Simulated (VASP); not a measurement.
MoAs2, 3 atoms in the cell. It takes space group R-3m (No. 166, trigonal). Conventional cell: a = 3.117 Å, b = 3.117 Å, c = 19.296 Å, α = 90.00°, β = 90.00°, γ = 120.00°. Mo (site symmetry -3m) has 6 As at 2.56 Å as nearest neighbours. Around As (site symmetry 3m) lie 3 Mo at 2.56 Å. The cell was built by a generator and needn't be a form met in nature.

| Quantity | Value |
| --- | --- |
| Program | VASP 6.6.1 |
| Task | single point |
| Functional | PBE |
| Potentials or basis | VASP PAW PBE potentials, release 64 (Mo_sv, As) |
| Cutoff | 520 eV |
| k mesh | 10 × 10 × 10 |
| Occupations | fermi-dirac, width 0.05 eV |
| Spin | no spin polarisation |
| Further INCAR settings | ALGO = Normal; EDIFF = 1e-07; NBANDS = 19 |

Potentials or basis: VASP PAW PBE potentials, release 64 (Mo_sv, As).

Command:

```console
$ cat potpaw_PBE.64/Mo_sv/POTCAR potpaw_PBE.64/As/POTCAR > POTCAR
$ mpirun -np 1 vasp_std > vasp.out
```

Hardware: 1 thread of Intel(R) Xeon(R) Platinum 8259CL CPU @ 2.50GHz (Skylake/Cascade Lake) (shared host).

Problem. How long does it take, and how much memory?

Solution. It took 5.7 min on 1 thread of Intel(R) Xeon(R) Platinum 8259CL CPU @ 2.50GHz (Skylake/Cascade Lake), on a shared host, peak memory 0.4 GiB. Counts: scf iterations 14, k points 116.
